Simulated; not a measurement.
# LaW2: forces and stress of a distorted cell

System: LaW2 placed on the sites of a rock-salt lattice with a pair of atoms on one site (a generated, not necessarily known, phase), then sheared and rattled.

Level of theory: DFT, PBE, all-electron PAW datasets generated for the cell (no frozen core), scalar-relativistic valence, Dirac core shells, point nucleus. k-points 2×2×2 (half-step shift), Fermi–Dirac smearing of 0.15 eV. The mesh is coarse, so the numbers hold for this sampling and aren't converged over the zone. In metals such a mesh can move stress, forces and moments by their own size. On this fcc-type cell the shift lowers the mesh's symmetry. No spin polarisation. The cell's electron count is odd, so a run with spin could end lower.

```
CELL_PARAMETERS angstrom
-3.40790 0.05644 3.26011
0.01383 3.20115 3.33039
-3.48666 3.20964 -0.02231
ATOMIC_POSITIONS crystal
La 0.43903 0.85716 0.56354
W 0.83112 0.25960 0.95189
W 0.04445 0.46110 0.18687
```

Problem. Predict the output of the run.

Solution. 
```csv
atom,Fx (eV/Å),Fy (eV/Å),Fz (eV/Å)
La1,0.184,0.099,-0.287
W2,0.572,-0.598,-1.102
W3,-0.756,0.499,1.390
```

Stress xx yy zz yz xz xy in GPa, positive in compression: 2.13 3.41 0.66 -10.40 7.80 8.58.

The pressure is 2.07 GPa. The largest force is 1.659 eV/Å.
